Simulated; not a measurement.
The calculation used an electronic-structure code, DFT PBE, scalar-relativistic, plane waves, PAW, and for the lanthanide a 4f-in-core norm-conserving potential. Settings: cutoff 690 eV, Γ-centred meshes spaced at most about 0.3 Å⁻¹, and about 0.25 Å⁻¹ or finer for metals (2π included), Gaussian smearing. No spin polarisation.

Each guess is relaxed in cell and atoms at zero pressure, on a coarse mesh first where it starts far from rest and then on a converged one. The steps can't lower the symmetry of the start, but it can rise. Energies are static (0 K, no zero-point motion).

Two unrelaxed guesses for SmIn₂As₃:

A.

```
CELL_PARAMETERS angstrom
-3.01399 3.01399 4.73911
3.01399 -3.01399 4.73911
3.01399 3.01399 -4.73911
ATOMIC_POSITIONS crystal
Sm 0.00000 0.00000 0.00000
In 0.50000 0.00000 0.50000
In 0.00000 0.50000 0.50000
As 0.23266 0.23266 0.00000
As 0.76734 0.76734 0.00000
As 0.50000 0.50000 0.00000
```

B.

```
CELL_PARAMETERS angstrom
4.01640 0.00000 0.00000
-2.00820 3.47830 0.00000
0.00000 0.00000 9.83121
ATOMIC_POSITIONS crystal
Sm 0.00000 0.00000 0.00000
In 0.33333 0.66667 0.65599
In 0.66667 0.33333 0.34401
As 0.33333 0.66667 0.16590
As 0.66667 0.33333 0.83410
As 0.00000 0.00000 0.50000
```

Question: Do they relax into the same structure? If not, which is lower?

Answer: No. B ends lower, by 0.88 eV/atom. A: I4/mmm at 28.7 Å³/atom → I4/mmm at 33.7 Å³/atom; B: P-3m1 at 22.9 Å³/atom → P-3m1 at 24.7 Å³/atom. Counting As atoms around In and Sm (those within 1.25 times the shortest such distance or 1.15 times the sum of covalent radii, 1.27 where that leaves under three; the shortest distance is added where it exceeds 1.18 times the sum of covalent radii), the end of A has Sm 2, In 2 from 3.2 Å and the end of B has Sm 6, In 6. The end of A holds As–As units of three or more atoms (shortest 2.44 Å); in the end of B the shortest As–As distance is 4.02 Å. End of A. Conventional cell: a = 6.307 Å, c = 10.182 Å. Sm has 2 As at 2.65 Å and 4 In at 3.15 Å; In is surrounded by 2 As at 3.15 Å and 2 Sm at 3.15 Å; around As on a site of symmetry 4mm lie 1 As at 2.44 Å and 1 Sm at 2.65 Å; 1 more site not described. End of B. Conventional cell: a = 4.151 Å, c = 9.940 Å. Sm has 6 As at 2.96 Å; In is surrounded by 6 As at 2.87–2.91 Å; As on a site of symmetry 3m has 3 In at 2.87 Å and 3 Sm at 2.96 Å; 1 more site not described.

Ends held by symmetry can be saddle points.

The lanthanide is trivalent by construction, without f bands, f moments or other valences.
